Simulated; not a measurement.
# CdS: short molecular dynamics of a 16-atom cell, part 2 of 2

How do the atoms of CdS (wurtzite) move when started on their sites? Runs: r2SCAN, 30 steps of 3 fs under a Nosé-Hoover thermostat at 1300 K; r2SCAN, 30 steps of 1 fs under a Langevin thermostat and barostat at 800 K. The cell is a 2×2×1 supercell of the structure relaxed with r2SCAN.

Plane waves.

## 5. Run 2: r2SCAN

input.yaml reads:

```yaml
crystal:
  lattice:
    - [8.3292025366, -1.0e-10, 0.0]
    - [-4.1646012683, 7.21330099, 0.0]
    - [0.0, 0.0, 6.7660104976]
  atoms:
    - { symbol: Cd, position: [0.1666666667, 0.3333333333, -0.0009631151] }
    - { symbol: Cd, position: [0.3333333333, 0.1666666667, 0.4990368849] }
    - { symbol: S, position: [0.1666666667, 0.3333333333, 0.3759631151] }
    - { symbol: S, position: [0.3333333333, 0.1666666667, 0.8759631151] }
    - { symbol: Cd, position: [0.1666666667, 0.8333333333, -0.0009631151] }
    - { symbol: Cd, position: [0.3333333333, 0.6666666667, 0.4990368849] }
    - { symbol: S, position: [0.1666666667, 0.8333333333, 0.3759631151] }
    - { symbol: S, position: [0.3333333333, 0.6666666667, 0.8759631151] }
    - { symbol: Cd, position: [0.6666666667, 0.3333333333, -0.0009631151] }
    - { symbol: Cd, position: [0.8333333333, 0.1666666667, 0.4990368849] }
    - { symbol: S, position: [0.6666666667, 0.3333333333, 0.3759631151] }
    - { symbol: S, position: [0.8333333333, 0.1666666667, 0.8759631151] }
    - { symbol: Cd, position: [0.6666666667, 0.8333333333, -0.0009631151] }
    - { symbol: Cd, position: [0.8333333333, 0.6666666667, 0.4990368849] }
    - { symbol: S, position: [0.6666666667, 0.8333333333, 0.3759631151] }
    - { symbol: S, position: [0.8333333333, 0.6666666667, 0.8759631151] }
kpoints:
  mp_grid: { grid: [3, 3, 2] }
hamiltonian:
  xc: r2scan
scf:
  occupations: { method: fermi_dirac, width: 0.069 }
md:
  ensemble: npt_langevin
  temperature: 800
  timestep: 1.0
  n_steps: 30
  initial_velocities: maxwell_boltzmann
  seed: 9672
```

On the command line:

```bash
$ dft run input.yaml --threads 4 --pin off --max-ram 3686MiB --backend cpu --events-out ev --progress --plain --runs-dir out
```

The program printed:

```text
Warning: md: disabling space-group detection — thermal motion breaks the input geometry's symmetry, so no spatial operation reduces the k-mesh or symmetrises the density; time reversal is kept, so that k and −k are solved as one point where they differ and the mesh holds both, and exact exchange and, on two spinor components, a DFT+U term hold to it where the run has them: on two components no moment then forms, and a state that bears one, which a typed moment (crystal.atoms[].spin; refused beside efield: under a hybrid functional) reaches, can lie lower, under hf by electronvolts; crystal.symmetry.detect: false (a key that needs symmetry detection or time reversal refuses this as the deck is read) with time_reversal: false beside it drops time reversal too
Warning: RAYON_NUM_THREADS=4 ignored (pool sized by the plan → 4); use --threads N
Engine: dft, aarch64-unknown-linux-gnu
Pseudopotentials: kind: paw
Pseudopotential: Cd, paw, valence charge 20, recommended cutoff 500 eV (meta_gga), Cd.paw
Pseudopotential: S, paw, valence charge 6, recommended cutoff 500 eV (meta_gga), S.paw
Functional definition: r2SCAN
  parameter k0 = 0.174
  parameter k1 = 0.065
  parameter a1 = 4.9479
  exchange = r2scan_x(k0 = k0, k1 = k1, a1 = a1)
  correlation = r2scan_c
Crystal: 16 atoms, lattice volume = 406.509 Å³
Basis set: ecut = 500 eV (smoothed over ±3.0 %; plane waves to 520.2 eV, density to 2080.8 eV), 10969 PW (Γ), exchange–correlation on 256×256×216 points (64 copies of the dense FFT grid, shifted against one another)
Bands: 125, of which v1, the nominal top of the filled ones, is band 104 counted from 1 (103 counted from 0)
Symmetry: 1 space group operations
k-points: 10 of 18 (time reversal used)
Non-local potential: Cd, projectors of the file, l = 0: 3, l = 1: 2, l = 2: 2, l = 3: 1
Non-local potential: S, projectors of the file, l = 0: 2, l = 1: 2, l = 2: 2
PAW form: soft (Blöchl's): semilocal exchange-correlation on the pseudo side does not see the compensation charge
PAW frozen core: Cd, regenerated for the run's functional (the file was generated under x = pbe(κ = 0.804, μ = 0.2195149727645171), c = pbe(β = 0.06672455060314922))
PAW frozen core: S, regenerated for the run's functional (the file was generated under x = pbe(κ = 0.804, μ = 0.2195149727645171), c = pbe(β = 0.06672455060314922))
PAW one-centre angular grid: Cd, 590 points (default); XC on 160 Gauss nodes
PAW one-centre angular grid: S, 302 points (default); XC on 160 Gauss nodes
Initial density: superposition of atomic densities (neutral atoms: chi_scale 0, normalization atom), corrected by the library's trained network
Initial wavefunctions: pseudopotential atomic-orbital guess
Functional: x = r2scan, c = r2scan; τ floored in thin density (d = 2e-4 eV/Å³)
SCF iter   1: F=—  HF=-73404.824158 eV  |F-HF|=—  |Δ(HF+E_count)|=         —  Δρ=5.97e-3  dr2=7.59e-2  dr2_τ=1.28e-1  ethr=1.77e-3  ⟨swp⟩=6.0  Hψ=4479  notcnv=0  defer=26
preconditioner: auto → Resta (q_TF=auto, 2.440 Å⁻¹)  ε∞=4.4  [insulator: Δε(μ)=1.607 eV  Ē_g=12.015 eV  σ=0.069 eV  W_gap=1.00  n_scr=94 (ndim 8)  ℏωp=22.1 eV  f_vac=0.135  D(μ)=0.00/eV (n_scr^D=0)  ε∞_Penn≈4.4]
SCF iter   2: F=—  HF=-73404.908229 eV  |F-HF|=—  |Δ(HF+E_count)|=   8.41e-2  Δρ=3.39e-3  dr2=2.04e-2  dr2_τ=3.77e-3  ethr=3.65e-5  ⟨swp⟩=2.2  Hψ=2267  notcnv=0  defer=137
SCF iter   3: F=—  HF=-73404.916713 eV  |F-HF|=—  |Δ(HF+E_count)|=   8.48e-3  Δρ=6.89e-4  dr2=1.43e-3  dr2_τ=8.34e-5  ethr=9.81e-6  ⟨swp⟩=2.0  Hψ=1217  notcnv=0  defer=87
automatic band count: iteration 3 solves 120 bands in place of 125: the levels show a gap, and the empty bands left out lie too high to hold charge; the band table lists the bands solved (type scf.n_extra_bands for more)
SCF iter   4: F=—  HF=-73404.917384 eV  |F-HF|=—  |Δ(HF+E_count)|=   6.70e-4  Δρ=1.40e-4  dr2=8.56e-5  dr2_τ=4.27e-6  ethr=6.86e-7  ⟨swp⟩=2.0  Hψ=2153  notcnv=0  defer=87
SCF iter   5: F=—  HF=-73404.917442 eV  |F-HF|=—  |Δ(HF+E_count)|=   5.83e-5  Δρ=4.87e-5  dr2=9.72e-6  dr2_τ=3.64e-7  ethr=4.12e-8  ⟨swp⟩=2.0  Hψ=1761  notcnv=0  defer=87
SCF iter   6: F=—  HF=-73404.917957 eV  |F-HF|=—  |Δ(HF+E_count)|=   5.15e-4  Δρ=8.60e-6  dr2=4.58e-7  dr2_τ=2.40e-8  ethr=4.67e-9  ⟨swp⟩=2.0  Hψ=1810  notcnv=0  defer=87
SCF iter   7: F=—  HF=-73404.917957 eV  |F-HF|=—  |Δ(HF+E_count)|=   2.61e-7  Δρ=2.14e-6  dr2=1.70e-8  dr2_τ=2.26e-9  ethr=2.20e-10  ⟨swp⟩=2.0  Hψ=1833  notcnv=0  defer=87
SCF iter   8: F=-73404.917957 eV  HF=-73404.917957 eV  |F-HF|=3.78e-10  |Δ(HF+E_count)|=   1.41e-8  Δρ=4.82e-7  dr2=7.52e-10  dr2_τ=6.24e-11  ethr=7.69e-12  ⟨swp⟩=4.0  Hψ=3429  notcnv=0
SCF 1 converged in 8 iterations: F = -73404.917957 eV  dr2 = 7.52e-10
md step     0: t =     0.00 fs  T =   750.0 K  F+E_penalty+E_count = -73404.91795693 eV  E_kin = 1.551120 eV  conserved = -73403.78099329 eV  P_inst = 0.3720 GPa  V = 406.5090 Å³  selection 1  (8 SCF iters)
[... from here on, the SCF cycles and remarks between the steps are left out, and one step in 2 is shown ...]
md step     1: t =     1.00 fs  T =   786.1 K  F+E_penalty+E_count = -73404.91558354 eV  E_kin = 1.625699 eV  conserved = -73403.78103281 eV  P_inst = 0.3930 GPa  V = 406.5145 Å³  selection 1  (6 SCF iters)
md step     3: t =     3.00 fs  T =   780.2 K  F+E_penalty+E_count = -73404.89649591 eV  E_kin = 1.613652 eV  conserved = -73403.78104536 eV  P_inst = 0.4030 GPa  V = 406.5517 Å³  selection 1  (6 SCF iters)
md step     5: t =     5.00 fs  T =   730.4 K  F+E_penalty+E_count = -73404.86042096 eV  E_kin = 1.510530 eV  conserved = -73403.78094581 eV  P_inst = 0.4018 GPa  V = 406.6208 Å³  selection 1  (4 SCF iters)
md step     7: t =     7.00 fs  T =   741.4 K  F+E_penalty+E_count = -73404.81082239 eV  E_kin = 1.533312 eV  conserved = -73403.78090917 eV  P_inst = 0.4371 GPa  V = 406.7576 Å³  selection 1  (5 SCF iters)
md step     9: t =     9.00 fs  T =   736.0 K  F+E_penalty+E_count = -73404.74882786 eV  E_kin = 1.522130 eV  conserved = -73403.78086245 eV  P_inst = 0.4365 GPa  V = 407.1618 Å³  selection 1  (5 SCF iters)
[... 6 lines left out ...]
Step cancelled. What follows is not a result of the run: it is the report of the last solve that finished, which converged after 5 SCF iterations.
Free energy (F): -73404.748828 eV
Harris-Foulkes:  -73404.748828 eV  (|F-HF|=5.82e-11)
Internal energy: -73404.748825 eV  (E = F + TS)
E sigma→0 (E₀):  -73404.748826 eV
Entropy (-TS):   -0.000003 eV (-0.000 meV/atom)
Fermi energy:    7.139317 eV
--- Per-component energies (eV) ---
  E_band       = -4333.506982
  E_kinetic    = 4893.966042
  E_local      = -32472.467592  (includes V_loc(G=0)·N_el)
  E_nonlocal   = 505.344747
  E_hartree    = 14910.351152
  E_xc         = -2079.040629
  E_vxc        = -2720.772813  (∫ρ·V_xc dr)
  E_paw        = -37727.566137  (= ΣΔE_a)
  E_vpaw       = -4534.059101  (= ΣTr[D̂ρ^β])
  E_aug_tail   = 0.000054  (compensation charges beyond the density's cutoff)
  E_vtau       = 173.778777  (kinetic-family band-sum trace: ∫τ·v_τ [+ j·A + Jᵃ·Aᵃ] dr)
  E_ewald      = -21429.940163
  E_core_change = -5.396299  (= ΣΔE_core)
  E_smearing   = -0.000003  (= −TS)
  E_closure    = 0.000000  (closes the sum)
  Σ components = -73404.748828   (vs F -73404.748828, Δ=0.00e0)
--- Forces (eV/Å), atoms counted from 1 ---
  atom   1  Cd     0.00389382     0.21783993    -0.08292476
  atom   2  Cd    -0.15415571     0.33990657    -0.15250642
  atom   3  S      0.29777366    -0.15020956     0.09174222
  atom   4  S     -0.07375400    -0.20309439     0.07462920
  atom   5  Cd     0.44487090     0.10899106     0.07969639
  atom   6  Cd    -0.05814737     0.00486946    -0.55375451
  atom   7  S      0.36787417    -0.02609972    -0.43231908
  atom   8  S     -0.51829640    -0.11990963     0.92374928
  atom   9  Cd     0.30306753     0.18114991    -0.04276816
  atom  10  Cd     0.05102040     0.20192767     0.33655365
  atom  11  S     -0.14809568    -0.00448290     0.00391104
  atom  12  S     -0.22300482     0.11749351    -0.21820447
  atom  13  Cd    -0.10857239     0.29828721    -0.08019359
  atom  14  Cd    -0.17264586    -0.13213767     0.13319182
  atom  15  S     -0.09799604    -0.21885477     0.09698903
  atom  16  S      0.08616968    -0.61567810    -0.17780036
  max |Σ_I F_I| component: 8.72e-6 eV/Å
--- Stress (GPa, compression-positive) ---
        0.125908       0.487052       0.124116
        0.487052      -0.258146       0.375885
        0.124116       0.375885       0.243824
  P = ⅓ Tr σ = 0.0372 GPa (0.372 kbar)
--- Band table (eV; the first three rows and the last of 10) ---
[... 4 lines left out ...]
End of that report.
Error: SIGTERM received: cancelled by the caller after 2 completed SCF iterations
```

It took 7.6 min on 4 threads of Arm Neoverse N1, shared host.

## 6. The trajectory

The run was stopped at its time limit after 9 steps, short of the number asked for. What follows covers the steps that were done.

The trajectory, step by step (energies from step 0); msd is the mean square displacement from the start, the centre of mass held:

```
time (fs)  T (K)  potential energy change (meV/atom)  conserved energy change (meV/atom)  volume (Å³/atom)  pressure (GPa)  msd S (Å²)  msd Cd (Å²)
      0.0    750                                 0.0                                0.00             25.41             0.4       0.000        0.000
      1.0    786                                 0.1                                0.00             25.41             0.4       0.000        0.000
      2.0    730                                 0.6                                0.00             25.41             0.4       0.000        0.000
      3.0    780                                 1.3                                0.00             25.41             0.4       0.001        0.000
      4.0    723                                 2.4                                0.00             25.41             0.4       0.001        0.000
      5.0    730                                 3.6                                0.00             25.41             0.4       0.001        0.000
      6.0    742                                 5.0                                0.00             25.42             0.4       0.002        0.001
      7.0    741                                 6.7                                0.01             25.42             0.4       0.003        0.001
      8.0    731                                 8.6                                0.01             25.43             0.4       0.003        0.001
      9.0    736                                10.6                                0.01             25.45             0.4       0.004        0.001
```

time (fs), T (K) and a bar:
```
      0.0        750 #############
      1.0        786 ##############################
      2.0        730 ####
      3.0        780 ###########################
      4.0        723 
      5.0        730 ####
      6.0        742 #########
      7.0        741 #########
      8.0        731 ####
      9.0        736 ######
```

## 7. Positions and forces

Extended XYZ, with forces in eV/Å:

```xyz
16
Lattice="8.329 0.000 0.000 -4.165 7.213 0.000 0.000 0.000 6.766" Properties=species:S:1:pos:R:3:forces:R:3 pbc="T T T" time_fs=2.0 T=730 dE=0.0095
Cd   -0.003    2.399   -0.008    0.000    0.058   -0.011
Cd    2.083    1.197    3.381   -0.052    0.081   -0.038
S    -0.010    2.416    2.540    0.098   -0.045    0.018
S     2.085    1.209    5.927   -0.011   -0.055    0.012
Cd   -2.084    6.010   -0.006    0.113    0.008    0.024
Cd    0.004    4.816    3.381   -0.009    0.002   -0.097
S    -2.091    6.012    2.558    0.082    0.002   -0.125
S     0.021    4.811    5.905   -0.152   -0.013    0.194
Cd    4.159    2.405   -0.007    0.081    0.050   -0.019
Cd    6.248    1.200    3.362   -0.009    0.026    0.079
S     4.163    2.407    2.544   -0.023   -0.006    0.003
S     6.252    1.199    5.928   -0.071    0.024   -0.051
Cd    2.084    6.004   -0.001    0.006    0.064   -0.020
Cd    4.165    4.812    3.378   -0.026   -0.038    0.025
S     2.088    6.013    2.541   -0.035   -0.017    0.010
S     4.169    4.827    5.928    0.007   -0.139   -0.005
16
Lattice="8.329 0.000 0.000 -4.165 7.214 0.000 0.000 0.000 6.766" Properties=species:S:1:pos:R:3:forces:R:3 pbc="T T T" time_fs=3.0 T=780 dE=0.0215
Cd   -0.004    2.397   -0.008   -0.001    0.088   -0.021
Cd    2.083    1.194    3.384   -0.071    0.122   -0.059
S    -0.015    2.422    2.537    0.141   -0.068    0.031
S     2.086    1.213    5.927   -0.015   -0.082    0.022
Cd   -2.084    6.009   -0.006    0.165    0.018    0.040
Cd    0.006    4.820    3.383   -0.016    0.005   -0.152
S    -2.096    6.013    2.566    0.131    0.003   -0.190
S     0.031    4.812    5.895   -0.218   -0.027    0.296
Cd    4.156    2.405   -0.007    0.119    0.073   -0.027
Cd    6.247    1.199    3.356   -0.005    0.041    0.116
S     4.163    2.409    2.544   -0.045   -0.010    0.006
S     6.255    1.197    5.929   -0.103    0.035   -0.076
Cd    2.085    6.001    0.002    0.003    0.097   -0.030
Cd    4.165    4.814    3.378   -0.046   -0.057    0.042
S     2.090    6.014    2.540   -0.051   -0.030    0.019
S     4.171    4.837    5.930    0.011   -0.209   -0.016
16
Lattice="8.330 0.000 0.000 -4.165 7.214 0.000 0.000 0.000 6.766" Properties=species:S:1:pos:R:3:forces:R:3 pbc="T T T" time_fs=4.0 T=723 dE=0.0378
Cd   -0.005    2.394   -0.008    0.001    0.118   -0.031
Cd    2.083    1.192    3.386   -0.086    0.160   -0.082
S    -0.019    2.428    2.534    0.178   -0.087    0.044
S     2.088    1.215    5.927   -0.020   -0.104    0.036
Cd   -2.085    6.007   -0.005    0.219    0.030    0.053
Cd    0.008    4.823    3.386   -0.020    0.008   -0.214
S    -2.101    6.013    2.573    0.179    0.008   -0.248
S     0.041    4.814    5.884   -0.276   -0.040    0.402
Cd    4.153    2.405   -0.008    0.152    0.094   -0.032
Cd    6.246    1.198    3.349    0.004    0.057    0.154
S     4.164    2.411    2.545   -0.070   -0.015    0.005
S     6.257    1.195    5.930   -0.132    0.044   -0.104
Cd    2.088    5.997    0.005   -0.009    0.130   -0.041
Cd    4.166    4.816    3.378   -0.068   -0.073    0.062
S     2.093    6.016    2.537   -0.067   -0.049    0.034
S     4.173    4.846    5.932    0.015   -0.280   -0.038
16
Lattice="8.330 0.000 0.000 -4.165 7.214 0.000 0.000 0.000 6.767" Properties=species:S:1:pos:R:3:forces:R:3 pbc="T T T" time_fs=6.0 T=742 dE=0.0806
Cd   -0.008    2.389   -0.009    0.006    0.166   -0.052
Cd    2.084    1.187    3.391   -0.111    0.231   -0.118
S    -0.025    2.438    2.530    0.232   -0.114    0.062
S     2.090    1.220    5.926   -0.033   -0.141    0.063
Cd   -2.085    6.005   -0.004    0.316    0.057    0.067
Cd    0.014    4.830    3.391   -0.034    0.008   -0.345
S    -2.107    6.015    2.583    0.259    0.004   -0.334
S     0.059    4.818    5.863   -0.379   -0.070    0.617
Cd    4.150    2.405   -0.009    0.211    0.130   -0.040
Cd    6.245    1.196    3.335    0.020    0.105    0.230
S     4.164    2.416    2.546   -0.109   -0.023    0.002
S     6.261    1.190    5.932   -0.180    0.074   -0.158
Cd    2.094    5.988    0.009   -0.048    0.196   -0.054
Cd    4.169    4.819    3.378   -0.111   -0.094    0.099
S     2.098    6.023    2.533   -0.082   -0.106    0.055
S     4.176    4.864    5.938    0.042   -0.422   -0.095
16
Lattice="8.332 0.000 0.000 -4.166 7.216 0.000 0.000 0.000 6.768" Properties=species:S:1:pos:R:3:forces:R:3 pbc="T T T" time_fs=8.0 T=731 dE=0.1368
Cd   -0.011    2.385   -0.009    0.006    0.205   -0.072
Cd    2.085    1.181    3.396   -0.138    0.302   -0.142
S    -0.031    2.448    2.527    0.275   -0.141    0.080
S     2.094    1.226    5.928   -0.052   -0.182    0.074
Cd   -2.086    6.004   -0.002    0.401    0.090    0.074
Cd    0.020    4.838    3.397   -0.050    0.007   -0.483
S    -2.113    6.019    2.591    0.335   -0.009   -0.401
S     0.077    4.823    5.845   -0.478   -0.105    0.825
Cd    4.147    2.406   -0.010    0.269    0.163   -0.046
Cd    6.243    1.193    3.321    0.042    0.168    0.302
S     4.164    2.420    2.546   -0.138   -0.016    0.004
S     6.264    1.185    5.934   -0.214    0.104   -0.199
Cd    2.100    5.981    0.014   -0.089    0.266   -0.067
Cd    4.174    4.824    3.380   -0.155   -0.117    0.128
S     2.103    6.032    2.530   -0.092   -0.179    0.079
S     4.179    4.883    5.945    0.078   -0.554   -0.154
16
Lattice="8.334 0.000 0.000 -4.167 7.217 0.000 0.000 0.000 6.770" Properties=species:S:1:pos:R:3:forces:R:3 pbc="T T T" time_fs=9.0 T=736 dE=0.1691
Cd   -0.012    2.384   -0.010    0.004    0.218   -0.083
Cd    2.087    1.178    3.400   -0.154    0.340   -0.153
S    -0.034    2.453    2.526    0.298   -0.150    0.092
S     2.096    1.229    5.930   -0.074   -0.203    0.075
Cd   -2.086    6.004   -0.001    0.445    0.109    0.080
Cd    0.023    4.842    3.400   -0.058    0.005   -0.554
S    -2.116    6.022    2.596    0.368   -0.026   -0.432
S     0.085    4.826    5.837   -0.518   -0.120    0.924
Cd    4.146    2.407   -0.011    0.303    0.181   -0.043
Cd    6.242    1.191    3.314    0.051    0.202    0.337
S     4.164    2.421    2.547   -0.148   -0.004    0.004
S     6.265    1.183    5.936   -0.223    0.117   -0.218
Cd    2.103    5.978    0.017   -0.109    0.298   -0.080
Cd    4.176    4.826    3.382   -0.173   -0.132    0.133
S     2.106    6.037    2.528   -0.098   -0.219    0.097
S     4.181    4.893    5.948    0.086   -0.616   -0.178
```

## 8. Summary of results

This closing draws on all 2 parts. Changes of volume or cell count from the first structure of part 1.

| quantity | value |
| --- | --- |
| run 1: length | 10 steps of 3 fs, cut short |
| run 1: temperature, first and last step | 1300 and 655 K |
| run 1: temperature, second half | mean 811 K, from 655 to 1016 K |
| run 1: potential energy, second half | +60 meV/atom from this run's first step |
| run 1: largest change of the conserved energy | 0.36 meV/atom |
| run 1: mean square displacement, second half | S 0.021, Cd 0.017 Å² |
| run 2: length | 9 steps of 1 fs, cut short |
| run 2: temperature, first and last step | 750 and 736 K |
| run 2: temperature, second half | mean 736 K, from 730 to 742 K |
| run 2: potential energy, second half | +7 meV/atom from this run's first step |
| run 2: largest change of the conserved energy | 0.01 meV/atom |
| run 2: volume, first and last step | 25.41 and 25.45 Å³/atom |
| run 2: mean square displacement, second half | S 0.003, Cd 0.001 Å² |

What this shows: Run 1: Against a set 1300 K the second half averages 811 K, going from 1016 to 655 K over that half; 60 meV/atom has gone into potential energy, and a thermostat that acts over some 100 fs has not made it up in 30 fs. The conserved energy strays from its start by at most 0.36 meV/atom, 0.3 % of the mean kinetic energy, which is good for a step of 3 fs. No atom gets farther than 0.27 Å from its start, with the drift of the whole removed, against a typical distance of 2.5 Å between sites at the start. Run 2: Against a set 800 K the second half averages 736 K with a spread of 5 K (in equilibrium 16 atoms would scatter by about 163 K, over a far longer run). The conserved energy strays from its start by at most 0.01 meV/atom, under 0.1 % of the mean kinetic energy, so a step of 1 fs is short enough over this time. No atom gets farther than 0.12 Å from its start, with the drift of the whole removed, against a typical distance of 2.5 Å between sites at the start. The volume changes by +0.2 % from first to last step. The run was cut short, and these figures cover the steps done. Averages from a run of 30 fs with 16 atoms are rough.
